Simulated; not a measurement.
# Sn4Se3: start and end of a relaxation

Recipe of this trial structure of Sn4Se3: species swapped into a database cell of Ge3As4 (P-43m, No. 215), with Se on the Ge sites and Sn on the As sites. Its size is a rough estimate.

start.xyz

```xyz
7
Lattice="5.9407 0.0000 0.0000 0.0000 5.9407 0.0000 0.0000 0.0000 5.9407" Properties=species:S:1:pos:R:3 pbc="T T T"
Sn    4.2814    4.2814    4.2814
Sn    1.6593    1.6593    4.2814
Sn    1.6593    4.2814    1.6593
Sn    4.2814    1.6593    1.6593
Se    0.0000    0.0000    2.9703
Se    2.9703    0.0000    0.0000
Se    0.0000    2.9703    0.0000
```

All numbers below come from DFT PBE, scalar-relativistic, plane waves, PAW. Cutoff 420 eV, Gaussian smearing, Γ-centred meshes. Cell and atoms relax first on a coarse mesh, the cell is then made exact in the group found at 0.06 to 0.08 Å, and last on a converged mesh; the steps can't lower the symmetry of their start. No spin polarisation.

end.xyz

```xyz
7
Lattice="6.0240 0.0000 0.0000 0.0000 6.0240 0.0000 0.0000 0.0000 6.0240" Properties=species:S:1:pos:R:3 pbc="T T T"
Sn    4.1971    4.1971    4.1971
Sn    1.8269    1.8269    4.1971
Sn    1.8269    4.1971    1.8269
Sn    4.1971    1.8269    1.8269
Se    0.0000    0.0000    3.0120
Se    3.0120    0.0000    0.0000
Se    0.0000    3.0120    0.0000
```

The symmetry stays P-43m (No. 215). The volume per atom grows by 4.3 %, from 30.0 to 31.2 Å³. The shortest distance goes from 2.69 Å (Sn–Se) to 2.84 Å (Sn–Se).

For Sn4Se3, the volume per atom is 31.23 Å³, the density is 5.41 g/cm³ and the energy over the elements is −0.19 eV/atom. The gap on the 6×6×6 mesh of the 7-atom cell is 0 eV (a metal).

Energies over the elements count from the elements' standard structures at the same level, with no fitted energy shifts. The references include grey tin.

The last run used Gaussian smearing of 0.10 eV. The reference form of Se is held partly by dispersion forces, which this level lacks. Symmetry constrained the relaxation, so the result can be a saddle point. Another cell of the same search, in P4/nmm, lies 107 meV/atom lower, so this cell isn't the stable form at this level.

Timing: 3 of the runs behind this (PBE cell relaxation; inputs of 7 to 14 atoms) took 68 s to 24 min of wall time each, on one thread of Intel Xeon at 2.5 GHz (Skylake/Cascade Lake). Launch command: `dft run input.yaml --threads 1 --pin off --max-ram 2560MiB --backend cpu --events-out ev --progress --plain --runs-dir out`. The hosts were shared, and the program was a development build.
